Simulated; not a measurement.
**YP (WC-type structure)**

Computed with an electronic-structure code (plane waves, PAW, 420 eV cutoff): PBE, scalar-relativistic, no spin polarisation, Γ-centred 10×10×10 mesh, 0.05 eV Gaussian smearing. The datasets are the program's generated set soft_2.

```
Y P
1.0
     3.90833    0.00000    0.00000
    -1.95417    3.38472    0.00000
     0.00000    0.00000    3.56121
Y P
1 1
Cartesian
  0.0000 0.0000 0.0000
  1.9542 1.1282 1.7806
```

This is a trial structure; measured cells of the compound in the Crystallography Open Database are in space group Fm-3m (rock salt).

Cell and atoms are those of this level's equilibrium.

The cell has space group P-6m2 (read at 0.01 Å). In it the stress is 0.01, 0.01, 0.00, 0.00, 0.00, 0.00 GPa and the largest force component 0.000 eV/Å. Each change below starts from this cell, without further relaxation. Stress is in GPa, positive in compression, in the order xx, yy, zz, yz, xz, xy; energies are counted from the cell above and are free energies with the smearing's entropy, which match forces and stress in a metal.

Question: One atom was moved along a Cartesian axis, and these forces appeared. Which atom, and about how far?
```tsv
atom	Fx (eV/Å)	Fy	Fz
Y1	0.000	0.989	0.000
P2	0.000	-0.989	0.000
```

Answer: Atom 2 (P) is moved by 0.20 Å along y; the energy changes by 91.3 meV per cell. Moving the other atom the opposite way is the same thing.

Question: One atom was moved along a Cartesian axis, and these forces appeared. Which atom, and about how far?
| atom | Fx (eV/Å) | Fy | Fz |
| --- | --- | --- | --- |
| Y1 | 0.000 | 0.343 | 0.000 |
| P2 | 0.000 | -0.343 | 0.000 |

Answer: Atom 2 (P) is moved by 0.08 Å along y; the energy changes by 13.4 meV per cell. Moving the other atom the opposite way is the same thing.

Question: What stress follows from an engineering strain of -1 % in yy, atoms carried along?

Answer: 0.52, 1.45, 0.36, 0.00, 0.00, 0.00 GPa; the energy changes by 2.1 meV per cell.
```tsv
atom	Fx (eV/Å)	Fy	Fz
Y1	0.000	0.030	0.000
P2	0.000	-0.030	0.000
```
The change of the stress over the strain gives a clamped-atom stiffness of about 144 GPa for this component, a secant value that lies under the elastic constant in tension and over it in compression, by several per cent for each per cent of strain.
In a harmonic crystal the energy would rise by V(½Cε² − σ₀ε), with σ₀ the stress of the unstrained cell, = 2.2 meV, which matches.

Question: A single strain component, atoms carried along, gave the stress 0.04, 0.05, 0.03, 0.00, -0.34, 0.00. Which component, and about how large?

Answer: An engineering strain of 2 % in xz; the energy changes by 1.0 meV per cell.

Question: All atoms and the cell are disturbed at random:
```
CELL_PARAMETERS angstrom
3.86007 -0.02967 0.00938
-1.95573 3.39583 -0.02097
0.00854 -0.01713 3.57177
ATOMIC_POSITIONS crystal
Y 0.00647 0.00656 0.99817
P 0.66019 0.32677 0.50183
```
Give the energy change, the stress and the forces.

Answer: 12.8 meV per cell; stress 2.27, 0.35, 0.17, 0.11, -0.12, 0.97 GPa.
| atom | Fx (eV/Å) | Fy | Fz |
| --- | --- | --- | --- |
| Y1 | -0.155 | -0.194 | 0.018 |
| P2 | 0.154 | 0.194 | -0.018 |

Question: All atoms and the cell are disturbed at random:
```
CELL_PARAMETERS angstrom
3.88083 0.01602 0.02388
-1.92654 3.39300 -0.05374
0.02175 -0.04398 3.53913
ATOMIC_POSITIONS crystal
Y 0.96551 0.00802 0.95522
P 0.70115 0.32532 0.54478
```
Give the energy change, the stress and the forces.

Answer: 452.4 meV per cell; stress 6.84, 4.66, 8.47, -2.03, 5.03, -5.69 GPa. The gap on the mesh goes from zero (metallic) to 0.41 eV.
```
atom  Fx (eV/Å)      Fy      Fz
  Y1      1.824  -0.819   1.617
  P2     -1.824   0.819  -1.617
```

Timing: 7 timed runs behind this (PBE single point; inputs of 2 atoms) took 4.7 to 16 s of wall time each (median 7.3 s), on 2 threads of Arm Neoverse V2. Launch command: `dft run input.yaml --threads 2 --pin off --max-ram 2662MiB --backend cpu --events-out ev --progress --plain --runs-dir out`. The hosts were shared with other jobs. The program was a development build.
